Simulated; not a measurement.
Run, TlBS3

The input, for the program (plane waves, PAW):

```yaml
crystal:
  lattice:
    - [-2.755876, 0.0, 6.224864]
    - [5.970222, 0.0, 0.0]
    - [1.607173, 5.862073, 3.112432]
  atoms:
    - { symbol: S, position: [0.07831, 0.09689, 0.86722] }
    - { symbol: S, position: [0.94553, 0.46411, 0.13278] }
    - { symbol: B, position: [0.7241, 0.8051, 0.0478] }
    - { symbol: B, position: [0.7719, 0.3529, 0.9522] }
    - { symbol: S, position: [0.51661, 0.96001, 0.10538] }
    - { symbol: S, position: [0.62199, 0.56539, 0.89462] }
    - { symbol: S, position: [0.69343, 0.57983, 0.33474] }
    - { symbol: S, position: [0.02817, 0.41457, 0.66526] }
    - { symbol: Tl, position: [0.11348, 0.0855, 0.35108] }
    - { symbol: Tl, position: [0.46456, 0.93658, 0.64892] }
  symmetry: { tolerance: 0.0003 }
kpoints:
  mp_grid: { grid: [5, 5, 5], shift: [0, 0, 0] }
  band_path:
    path:
      - [0.0, 0.0, 0.0]
      - [0.0, 0.0, 0.5]
      - [0.5, -0.5, 0.5]
      - [0.5, -0.5, 0.0]
      - [0.0, 0.0, 0.0]
      - [0.0, -0.5, 0.0]
      - [0.0, 0.0, 0.0]
      - [-0.5, 0.0, 0.0]
    npoints: 8
magnetization:
  spin_polarized: false
scf:
  occupations: { method: gaussian, width: 0.1485 }
  lower_state_search: "off"
  max_iter: 200
hamiltonian:
  pseudopotentials: { kind: paw }
  xc: pbe
basis:
  ecutwfc: 420
  fft_grid_basis: typed
output:
  forces: true
  stress: true
  eigenvalues: true
  bader: true
  populations: true
  elf: true
  write_potential: true
  volumetric_format: npy
  dos:
    e_range: [-12, 8]
    de: 0.05
    projected: { site_lists: { B: [B], S: [S], Tl: [Tl] } }
checkpoint:
  read: saved_state
```

The saved state is an earlier solution for the same cell, perhaps on another mesh. 

Parts of the output:

```
SCF iter   1: F=—  Δρ=3.11e-4  dr2=1.85e-4
SCF iter   2: F=—  Δρ=1.55e-4  dr2=4.59e-5
SCF iter   3: F=—  Δρ=3.20e-5  dr2=3.17e-6
SCF iter   4: F=—  Δρ=1.04e-5  dr2=3.19e-7
SCF iter   5: F=-28615.6123 eV  Δρ=3.03e-6  dr2=2.52e-8
Free energy (F): -28615.6123 eV
Harris-Foulkes:  -28615.6123 eV  (|F-HF|=1.11e-8)
Internal energy: -28615.6123 eV  (E = F + TS)
E sigma→0 (E₀):  -28615.6123 eV
Fermi energy:    6.2223 eV
--- Forces (eV/Å), atoms counted from 1 ---
  atom   1  S      1.0371    -0.2538    -1.4040
  atom   2  S      1.0371     0.2538    -1.4040
  atom   3  B     -0.1570     0.0149    -0.0728
  atom   4  B     -0.1570    -0.0149    -0.0728
  atom   5  S     -0.1018    -0.6109     1.1424
  atom   6  S     -0.1018     0.6109     1.1424
  atom   7  S     -0.7685    -1.6726     0.3520
  atom   8  S     -0.7685     1.6726     0.3520
  atom   9  Tl    -0.0098    -0.0377    -0.0175
  atom  10  Tl    -0.0098     0.0377    -0.0175
--- Stress (GPa, compression-positive) ---
       -5.2916       0.0000       1.7350
        0.0000      -3.2668       0.0000
        1.7350       0.0000      -2.9319
  P = ⅓ Tr σ = -3.8301 GPa (-38.301 kbar)
--- Löwdin populations: 10 sites ---
  site symbol       q [e]
     0      S      5.9094
     1      S      5.9094
     2      B      3.2360
     3      B      3.2360
     4      S      5.9403
     5      S      5.9403
     6      S      5.9158
     7      S      5.9158
     8     Tl     12.8298
     9     Tl     12.8298
  spilling = 0.0050 (of n_electrons = 68.0000)
--- Bader charges: 10 sites ---
  site symbol  charge [e]  shift [e]
     0      S     -0.4543     0.0018
     1      S     -0.4543     0.0018
     2      B      1.1653     0.0072
     3      B      1.1653     0.0072
     4      S     -0.8578     0.0037
     5      S     -0.8580     0.0037
     6      S     -0.4882     0.0018
     7      S     -0.4882     0.0018
     8     Tl      0.6351     0.0000
     9     Tl      0.6351     0.0000
```

Total energies depend on the potentials used, so only differences within one code and one set of settings carry meaning.

Origin: a known structure type with other elements, at an estimated volume, so it need not be a known compound. Caveats: atoms or cell far from equilibrium.

Cost: the run behind this (10 atoms in its input) needed 4.3 min on one thread (processor not recorded). The program was a development build.
